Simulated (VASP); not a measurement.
## VASP 6.6.1 run: Li₂S

INCAR

```
PREC = Low
EDIFF = 1E-7
NSW = 0
ISIF = 2
IBRION = -1
ISPIN = 2
ENCUT = 520
GGA = PE
MAGMOM = 2 2 -2
LCHARG = .FALSE.
SIGMA = 0.02
LASPH = .TRUE.
LWAVE = .FALSE.
NELM = 64
ISMEAR = -1
NBANDS = 13
LREAL = .FALSE.
```

KPOINTS

```
KPOINTS created by Atomic Simulation Environment
0
Monkhorst-Pack
8 8 8
0 0 0
```

POSCAR

```
S  Li
 1.0000000000000000
    -0.0000000000000000    2.8452942294682249    2.8452942294682249
     2.8452942294682249    0.0000000000000000    2.8452942294682249
     2.8452942294682249    2.8452942294682249   -0.0000000000000000
 S   Li
   1   2
Cartesian
 -0.0000000000000000  0.0000000000000000  0.0000000000000000
  1.4226471147341122  1.4226471147341122  1.4226471147341122
  4.2679413442023364  4.2679413442023364  4.2679413442023364
```

The recommended PBE PAW datasets give the neutral cell 12 valence electrons.

Command

```
mpirun -np 1 vasp_std
```

OSZICAR

```
N       E                     dE             d eps       ncg     rms          rms(c)
DAV:   1     0.542695640005E+02    0.54270E+02   -0.53280E+03  3120   0.894E+02
DAV:   2     0.298349771320E+01   -0.51286E+02   -0.48771E+02  3878   0.194E+02
DAV:   3    -0.412217184305E+01   -0.71057E+01   -0.70570E+01  5989   0.469E+01
DAV:   4    -0.427802562576E+01   -0.15585E+00   -0.15582E+00  4077   0.974E+00
DAV:   5    -0.428163682989E+01   -0.36112E-02   -0.36111E-02  5005   0.119E+00    0.265E+01
DAV:   6    -0.105055751345E+02   -0.62239E+01   -0.50764E+00  4774   0.128E+01    0.120E+01
DAV:   7    -0.119576922099E+02   -0.14521E+01   -0.89148E-01  4307   0.696E+00    0.273E+00
DAV:   8    -0.119770293386E+02   -0.19337E-01   -0.15844E-01  3685   0.338E+00    0.136E+00
DAV:   9    -0.119905820394E+02   -0.13553E-01   -0.26516E-02  3420   0.149E+00    0.384E-01
DAV:  10    -0.119958992315E+02   -0.53172E-02   -0.67972E-03  3941   0.737E-01    0.216E-01
DAV:  11    -0.119969041862E+02   -0.10050E-02   -0.13563E-03  3927   0.322E-01    0.157E-01
DAV:  12    -0.119972492843E+02   -0.34510E-03   -0.65862E-04  3630   0.233E-01    0.455E-02
DAV:  13    -0.119973957519E+02   -0.14647E-03   -0.15315E-04  3800   0.130E-01    0.122E-02
DAV:  14    -0.119974016051E+02   -0.58532E-05   -0.85075E-06  4233   0.311E-02    0.523E-03
DAV:  15    -0.119974029956E+02   -0.13904E-05   -0.37929E-06  3793   0.182E-02    0.241E-03
DAV:  16    -0.119974036592E+02   -0.66361E-06   -0.86343E-07  3910   0.968E-03    0.890E-04
DAV:  17    -0.119974036825E+02   -0.23370E-07   -0.57135E-08  4024   0.235E-03
   1 F= -.11997404E+02 E0= -.11997404E+02  d E =-.508074E-14  mag=     0.0000
```

It converged. Results: pressure 0.2 GPa; magnetic moment of the cell 0.00 μB.

The shifted mesh misses Γ, so a band edge there is missed.

On sound settings PBE gives a gap of 3.39 eV on its mesh and a pressure of 0.2 GPa for the intended cell.

The run took about 32 s on one core of a shared host (Intel Xeon Platinum 8488C) and held 0.15 GiB at most.
